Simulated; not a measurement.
Method: DFT PBE, scalar-relativistic, plane waves, PAW. Settings: cutoff 420 eV, Γ-centred meshes spaced at most about 0.3 Å⁻¹, and about 0.25 Å⁻¹ or finer for metals (2π included), Gaussian smearing. No spin polarisation.

All energies are static (0 K, no zero-point motion).

Two forms of HfSnGeAu3 were relaxed alike.

A.

```cif
data_structure
_symmetry_space_group_name_H-M 'P-6m2'
_symmetry_Int_Tables_number 187
_cell_length_a 5.5720
_cell_length_b 5.5720
_cell_length_c 4.7798
_cell_angle_alpha 90.000
_cell_angle_beta 90.000
_cell_angle_gamma 120.000
_cell_volume 128.52
loop_
_atom_site_label
_atom_site_type_symbol
_atom_site_symmetry_multiplicity
_atom_site_Wyckoff_symbol
_atom_site_fract_x
_atom_site_fract_y
_atom_site_fract_z
_atom_site_occupancy
Hf1 Hf 1 a 0.00000 0.00000 0.00000 1
Sn1 Sn 1 e 0.66667 0.33333 0.00000 1
Ge1 Ge 1 c 0.33333 0.66667 0.00000 1
Au1 Au 3 k 0.66758 0.83379 0.50000 1
```

B.

```cif
data_structure
_symmetry_space_group_name_H-M 'R3m:H'
_symmetry_Int_Tables_number 160
_cell_length_a 5.8473
_cell_length_b 5.8473
_cell_length_c 12.1354
_cell_angle_alpha 90.000
_cell_angle_beta 90.000
_cell_angle_gamma 120.000
_cell_volume 359.33
loop_
_atom_site_label
_atom_site_type_symbol
_atom_site_symmetry_multiplicity
_atom_site_Wyckoff_symbol
_atom_site_fract_x
_atom_site_fract_y
_atom_site_fract_z
_atom_site_occupancy
Hf1 Hf 3 a 0.33333 0.66667 0.27661 1
Sn1 Sn 3 a 0.33333 0.66667 0.02640 1
Ge1 Ge 3 a 0.33333 0.66667 0.65471 1
Au1 Au 9 b 0.49710 0.50290 0.48531 1
```

Question: Which is lower in energy, and by how much?

Answer: A is lower, by 25 meV/atom. A has space group P-6m2 (No. 187), 21.4 Å³/atom and no gap on its mesh; B has space group R3m (No. 160), 20.0 Å³/atom and no gap. Counting Au, Hf or Sn atoms around Ge (for each partner element, those within 1.25 times its shortest distance or 1.15 times the sum of covalent radii, where it is the nearest in units of that sum or under 1.3), A has Ge 12 and B has Ge 9. The lower one is the more open, so pressure narrows the difference. In A, Hf has 6 Au at 2.88 Å, 3 Ge at 3.22 Å and 3 Sn at 3.22 Å; Sn is surrounded by 3 Hf at 3.22 Å, 3 Ge at 3.22 Å and 12 Au at 3.67 Å; Ge has 6 Au at 2.88 Å, 3 Hf at 3.22 Å and 3 Sn at 3.22 Å; Au is surrounded by 4 Au at 2.78–2.79 Å, 2 Hf at 2.88 Å, 2 Ge at 2.88 Å and 4 Sn at 3.67 Å. In B, Hf is surrounded by 3 Au at 3.03 Å, 1 Sn at 3.04 Å, 6 Au at 3.29 Å, 3 Ge at 3.42 Å and 3 Sn at 3.52 Å; Sn has 1 Hf at 3.04 Å, 3 Au at 3.05 Å, 6 Au at 3.30 Å, 3 Ge at 3.41 Å and 3 Hf at 3.52 Å; around Ge lie 6 Au at 2.63–2.64 Å, 3 Sn at 3.41 Å and 3 Hf at 3.42 Å; around Au lie 2 Ge at 2.63–2.64 Å, 4 Au at 2.87–2.97 Å, 1 Hf at 3.03 Å, 1 Sn at 3.05 Å, 2 Hf at 3.29 Å and 2 Sn at 3.30 Å. Both come from invented guesses.

For metals, differences of a few meV/atom aren't resolved. These runs have no spin–orbit coupling, which can matter for Au and Hf. Cells relaxed within their symmetry can be saddle points.
